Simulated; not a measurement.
Here is a calculation.

The input input.yaml:

```yaml
crystal:
  lattice:
    - [2.918, 0.0, 0.0]
    - [0.0, 2.918, 0.0]
    - [0.0, 0.0, 4.18952]
  atoms:
    - { symbol: Ag, position: [0.0, 0.0, 0.0] }
    - { symbol: Au, position: [0.5, 0.5, 0.5] }
hamiltonian:
  xc: r2scan
  pseudopotentials: { kind: paw }
  dispersion: d3bjatm
kpoints:
  mp_grid: { grid: [9, 9, 6] }
scf:
  occupations: { method: fermi_dirac, width: 0.05 }
output:
  forces: true
  stress: true
  eigenvalues: true
relax:
  f_tol: 0.01
  max_steps: 40
  cell: { stress_tol: 0.05 }
```

Potentials or basis: built-in PAW.

Command:

```sh
$ dft run input.yaml --threads 2 --pin off --max-ram 5632MiB --backend cpu --events-out ev --progress --plain --runs-dir out
```

Problem. Predict the relaxed cell.

Solution. a = 2.870 Å, b = 2.870 Å, c = 4.172 Å, α = 90.00°, β = 90.00°, γ = 90.00°.

Problem. What does it give for the band gap on the k mesh?

Solution. None (metal or under the smearing width).

Problem. Estimate the space group after relaxing (to 0.05 Å).

Solution. P4/mmm (No. 123).

Problem. Estimate the relaxed volume.

Solution. 17.18 Å³/atom.

The path:
| step | energy change (eV) | largest force (eV/Å) | volume (Å³) |
| --- | --- | --- | --- |
| 1 | 0.0000 | 0.0000 | 35.67 |
| 2 | -0.0206 | 0.0000 | 34.53 |
| 3 | -0.0212 | 0.0000 | 34.34 |
| 4 | -0.0212 | 0.0000 | 34.36 |
| 5 | -0.0206 | 0.0000 | 34.36 |

Caveat: the plane-wave basis is chosen anew once the cell has moved, so the energies of steps on either side of that aren't comparable; pairwise dispersion overbinds metals, which lowers pressure and volume; the PAW data sets come from PBE, with cores solved anew for the run's functional, which leaves a small shift of forces and pressure. The run has no spin-orbit coupling, so splittings on Au are missing.

The run behind this (2 atoms in its input) took 13 s on 2 threads of Intel Xeon Platinum 8488C (Sapphire Rapids), with a peak memory of 0.53 GiB. The host was shared, so the time is rough. The program was a development build.
